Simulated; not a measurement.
A relaxed cell of ZnF₂ is given with its symmetry left out. The cell was found from a structure generator's guess, not taken from experiment.

Level of theory: DFT PBE, scalar-relativistic, plane waves, PAW. Cutoff 420 eV, Γ-centred mesh, Gaussian smearing, no spin polarisation.

Only a and b repeat, and vacuum parts the sheet from its images along c.

```yaml
crystal:
  periodic: [true, true, false]
  lattice:
    - [4.03925, 0.25498, 0.00000]
    - [-0.84185, 3.95877, 0.00000]
    - [0.00000, 0.00000, 23.80000]
  atoms:
    - { symbol: Zn, position: [0.50000, 0.50000, 0.29412] }
    - { symbol: F, position: [0.21332, 0.78668, 0.29412] }
    - { symbol: F, position: [0.78668, 0.21332, 0.29412] }
```

Energies over the elements count from the elements' standard structures at the same level (F₂ as a molecule), with no fitted energy shifts.

(1) What layer group does it have?

(2) What is its formation energy per atom?

(3) Is it a metal?

Answers

(1) cmmm (No. 47). In-plane cell: a = 4.047 Å, b = 4.047 Å, γ = 98.4°, thickness 0.00 Å between the outermost nuclei. Zn at height 0.00 Å has 2 F at 1.76 Å; F at height 0.00 Å has 1 Zn at 1.76 Å.

(2) −1.791 eV/atom. A negative formation energy is needed for stability but isn't enough: competing phases decide.

(3) No, the gap on the 6×6×1 mesh is 3.90 eV.

The last run used a 6×6×1 mesh for its 3-atom cell and Gaussian smearing of 0.02 eV. No dispersion correction is applied, so the spacing and binding between layers, chains or molecules are poorly described. Kohn–Sham gaps at this level usually fall short of measured ones. A structure relaxed within its symmetry needn't be a true minimum.

Wall time of the runs with 3 atoms in the input, where recorded: PBE single point, 3.3 s; PBE cell relaxation (2 runs), 35 to 61 s each. They ran on one thread of Arm Neoverse V2. Launch command: `dft run input.yaml --threads 1 --pin off --max-ram 2048MiB --backend cpu --events-out ev --progress --plain --runs-dir out`. The times give a sense of scale, and aren't a controlled comparison. The hosts were shared, so the times are rough. The program was a development build.
